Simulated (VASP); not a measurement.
# TiTe (F-43m) in VASP: reference runs, part 2 of 2

VASP 6.6.1.

### Step 3. Single point, PBE (atoms moved at random, drawn with an rms of 0.05 Å)

Contents of INCAR:

```
PREC = Accurate ; ENCUT = 520
EDIFF = 1E-7 ; ISMEAR = -1
SIGMA = 0.05 ; LREAL = F
LASPH = T ; NELM = 100
ALGO = Normal ; ISIF = 2
LWAVE = F ; LCHARG = F
GGA = PE ; NBANDS = 16
```

Contents of KPOINTS:

```
regular mesh
0
Gamma
  7 7 7
```

Contents of POSCAR:

```
TiTe
1.0
    0.0000000000      3.3105989600      3.3105989600
    3.3105989600      0.0000000000      3.3105989600
    3.3105989600      3.3105989600      0.0000000000
Ti Te
1 1
Direct
    0.0022460000     -0.0002850000      0.0013300000
    0.2433370000      0.2427430000      0.2645590000
```

Potentials or basis: VASP PAW PBE potentials, release 64 (Ti_sv, Te).

Command:

```sh
> cat potpaw_PBE.64/Ti_sv/POTCAR potpaw_PBE.64/Te/POTCAR > POTCAR
> mpirun -np 1 vasp_std > vasp.out
```

OUTCAR:

```text
PREC = Accurate
   ENCUT = 520
   EDIFF = 1E-7
   ISMEAR = -1
   LREAL = F
   LASPH = T
   NELM = 100
   ISIF = 2
   GGA = PE

 ion  position               nearest neighbor table
   1  0.002  1.000  0.001-   2 2.82   2 2.86   2 2.89   2 2.90
   2  0.243  0.243  0.265-   1 2.82   1 2.86   1 2.89   1 2.90

  LATTYP: Found a face centered cubic cell.
 ALAT       =     6.6211979200

  Lattice vectors:

 A1 = (   0.0000000000,   3.3105989600,   3.3105989600)
 A2 = (   3.3105989600,   0.0000000000,   3.3105989600)
 A3 = (   3.3105989600,   3.3105989600,   0.0000000000)

Analysis of symmetry for initial positions (statically):
=====================================================================
 Subroutine PRICEL returns:
 Original cell was already a primitive cell.

 Routine SETGRP: Setting up the symmetry group for a
 face centered cubic supercell.

 Subroutine GETGRP returns: Found  1 space group operations
 (whereof  1 operations were pure point group operations)
 out of a pool of 48 trial point group operations.

The static configuration has the point symmetry C_1 .

Analysis of symmetry for dynamics (positions and initial velocities):
=====================================================================
 Subroutine PRICEL returns:
 Original cell was already a primitive cell.

 Routine SETGRP: Setting up the symmetry group for a
 face centered cubic supercell.

 Subroutine GETGRP returns: Found  1 space group operations
 (whereof  1 operations were pure point group operations)
 out of a pool of 48 trial point group operations.

The dynamic configuration has the point symmetry C_1 .

 Subroutine INISYM returns: Found  1 space group operations
 (whereof  1 operations are pure point group operations),
 and found     1 'primitive' translations

----------------------------------------------------------------------------------------

                                     Primitive cell

  volume of cell :      72.5688

  direct lattice vectors                    reciprocal lattice vectors
     0.000000000  3.310598960  3.310598960    -0.151030072  0.151030072  0.151030072
     3.310598960  0.000000000  3.310598960     0.151030072 -0.151030072  0.151030072
     3.310598960  3.310598960  0.000000000     0.151030072  0.151030072 -0.151030072

  length of vectors
     4.681893949  4.681893949  4.681893949     0.261591759  0.261591759  0.261591759

  position of ions in fractional coordinates (direct lattice)
     0.002246000  0.999715000  0.001330000
     0.243337000  0.242743000  0.264559000

  ion indices of the primitive-cell ions
   primitive index   ion index
                 1           1
                 2           2

----------------------------------------------------------------------------------------

 KPOINTS: regular mesh

Automatic generation of k-mesh.
 Grid dimensions read from file:
 generate k-points for:    7    7    7

 Generating k-lattice:

  Cartesian coordinates                     Fractional coordinates (reciprocal lattice)
    -0.021575725  0.021575725  0.021575725     0.142857143  0.000000000  0.000000000
     0.021575725 -0.021575725  0.021575725     0.000000000  0.142857143  0.000000000
     0.021575725  0.021575725 -0.021575725     0.000000000  0.000000000  0.142857143

  Length of vectors
     0.037370251  0.037370251  0.037370251

  Shift w.r.t. Gamma in fractional coordinates (k-lattice)
     0.000000000  0.000000000  0.000000000

 Subroutine IBZKPT returns following result:
 ===========================================

 Found    172 irreducible k-points:

 Following reciprocal coordinates:
            Coordinates               Weight
  0.000000  0.000000  0.000000      1.000000
  0.142857  0.000000  0.000000      2.000000
  0.000000  0.142857  0.000000      2.000000
  0.000000  0.000000  0.142857      2.000000
  0.142857  0.142857  0.142857      2.000000
  0.285714  0.000000  0.000000      2.000000
[... 16 lines left out ...]
  0.142857 -0.142857 -0.142857      2.000000
  0.285714  0.285714  0.142857      2.000000
 [... further k-points ...]
   k-points           NKPTS =    172   k-points in BZ     NKDIM =    172   number of bands    NBANDS=     16
   number of dos      NEDOS =    301   number of ions     NIONS =      2
   total plane-waves  NPLWV =  46656
   dimension x,y,z NGX =    36 NGY =   36 NGZ =   36
   dimension x,y,z NGXF=    72 NGYF=   72 NGZF=   72
   ions per type =               1   1
   NGX,Y,Z   is equivalent  to a cutoff of  12.78, 12.78, 12.78 a.u.
   NGXF,Y,Z  is equivalent  to a cutoff of  25.57, 25.57, 25.57 a.u.
 SYSTEM =  unknown system
   PREC   = accura    normal or accurate (medium, high low for compatibility)
   ISTART =      0    job   : 0-new  1-cont  2-samecut
   ICHARG =      2    charge: 1-file 2-atom 10-const
   ISPIN  =      1    spin polarized calculation?
   LNONCOLLINEAR =      F non collinear calculations
   LSORBIT =      F    spin-orbit coupling
   LASPH  =      T    aspherical Exc in radial PAW
   ENCUT  =  520.0 eV  38.22 Ry    6.18 a.u.   8.71  8.71  8.71*2*pi/ulx,y,z
   NELM   =    100;   NELMIN=  2; NELMDL= -5     # of ELM steps
   EDIFF  = 0.1E-06   stopping-criterion for ELM
   LREAL  =      F    real-space projection
   EDIFFG = 0.1E-05   stopping-criterion for IOM
   NSW    =      0    number of steps for IOM
   IBRION =     -1    ionic relax: 0-MD 1-quasi-New 2-CG
   NFREE  =      0    steps in history (QN), initial steepest desc. (CG)
   ISIF   =      2    stress and relaxation
   ISYM   =      2    0-nonsym 1-usesym 2-fastsym
   POTIM  = 0.5000    time-step for ionic-motion
   TEBEG  =    0.0;   TEEND  =   0.0 temperature during run
   PSTRESS=    0.0 pullay stress
   NELECT =      18.0000    total number of electrons
   NUPDOWN=      -1.0000    fix difference up-down
   EMIN   =  10.00;   EMAX   =-10.00  energy-range for DOS
   EFERMI =   0.00;   METHOD = LEGACY
   ISMEAR =    -1;   SIGMA  =   0.05  broadening in eV -4-tet -1-fermi 0-gaus
   EFERMI_NEDOS =   21; number of points for ismear=-14 and -15
   IALGO  =     38    algorithm
   IMIX   =      4    mixing-type and parameters
     AMIX     =   0.40;   BMIX     =  1.00
     AMIX_MAG =   1.60;   BMIX_MAG =  1.00
  volume/ion in A,a.u.               =      36.28       244.86
  Fermi-wavevector in a.u.,A,eV,Ry     =   1.028606  1.943784 14.395379  1.058030
  Thomas-Fermi vector in A             =   2.162611
   LORBIT       =      0    0 simple, 1 ext, 2 COOP (PROOUT), +10 PAW based schemes
   GGA     = PE    functional components
   LHFCALC =     F    Hartree Fock is set to
   AEXX    =    0.0000 exact exchange contribution
   IVDW    =     0    specifies the selected vdW correction
   LEPSILON=     F    determine dielectric tensor
   LRPA    =     F    only Hartree local field effects (RPA)
 non-spin polarized calculation
  energy-cutoff  :      520.00
  volume of cell :       72.57
 maximum number of plane-waves:      1968
   NGX = 17   NGY = 17   NGZ = 17

 number of electron      17.9999998 magnetization

 Free energy of the ion-electron system (eV)
  ---------------------------------------------------
  ext. energy  EPLUGINS =         0.00000000
  ---------------------------------------------------
  free energy    TOTEN  =       -10.82508243 eV

  energy without entropy =      -10.76511664  energy(sigma->0) =      -10.79509953

 E-fermi :   4.2758     XC(G=0):  -8.2869

 val. band max:        4.2746018069   @ k =   0.2857   0.4286  -0.2857
 cond. band min:       4.2772210358   @ k =   0.1429  -0.2857   0.4286
 fundamental gap:      0.0026192288
 Fermi energy:         4.2757826429

 k-point     1 :       0.0000    0.0000    0.0000
  band No.  band energies     occupation
      1     -53.5334      2.00000
      2     -29.8123      2.00000
      3     -29.8066      2.00000
      4     -29.7951      2.00000
      5      -7.6090      2.00000
      6       1.2707      2.00000
[... 8 lines left out ...]
     15       8.9547      0.00000
     16       8.9684      0.00000
[... 419 lines left out ...]
 k-point    24 :       0.2857    0.2857    0.1429
  band No.  band energies     occupation
      1     -53.5333      2.00000
      2     -29.8130      2.00000
      3     -29.8090      2.00000
      4     -29.7960      2.00000
      5      -7.3727      2.00000
      6       0.4651      2.00000
[... 8 lines left out ...]
     15       8.5860      0.00000
     16       9.6846      0.00000

 [... further k-points ...]

------------------------ aborting loop because EDIFF is reached ----------------------------------------

  FORCE on cell =-STRESS in cart. coord.  units (eV):
  Direction    XX          YY          ZZ          XY          YZ          ZX
  --------------------------------------------------------------------------------------
  -------------------------------------------------------------------------------------
  Total       -2.7907989     -2.7895905     -2.8043854      0.2509663     -0.1063477     -0.0797358
  in kB      -61.6154196    -61.5887397    -61.9153821      5.5408489     -2.3479498     -1.7604114
  external PRESSURE =     -61.7065138 kB  Pullay stress =       0.0000000 kB

 VOLUME and BASIS-vectors are now :
 -----------------------------------------------------------------------------
  energy-cutoff  :      520.00
  volume of cell :       72.57
      direct lattice vectors                 reciprocal lattice vectors
     0.000000000  3.310598960  3.310598960    -0.151030072  0.151030072  0.151030072
     3.310598960  0.000000000  3.310598960     0.151030072 -0.151030072  0.151030072
     3.310598960  3.310598960  0.000000000     0.151030072  0.151030072 -0.151030072

 POSITION                                       TOTAL-FORCE (eV/Angst)
 -----------------------------------------------------------------------------------
      3.31406      0.01184      3.31709         0.085452      0.065659     -0.196644
      1.67947      1.68144      1.60922        -0.085452     -0.065659      0.196644
 -----------------------------------------------------------------------------------
    total drift:                                0.000040      0.000124      0.000084

  FREE ENERGIE OF THE ION-ELECTRON SYSTEM (eV)
  ---------------------------------------------------
  free  energy   TOTEN  =       -10.8250824324 eV

  energy  without entropy=      -10.7651166366  energy(sigma->0) =      -10.79509953
```

Run time: 3 min. Hardware: 1 thread of Intel Xeon Platinum 8259CL at 2.50GHz (Skylake/Cascade Lake), shared host; peak memory 0.36 GiB.

Results:

* Free energy: -10.8251 eV
* Pressure: -6.2 GPa
* Largest force: 0.224 eV/Å
* Band gap on the k mesh: none (metal or under the smearing width)

Forces on the atoms (eV/Å):
```
Ti   0.085  0.066 -0.197
Te  -0.085 -0.066  0.197
```
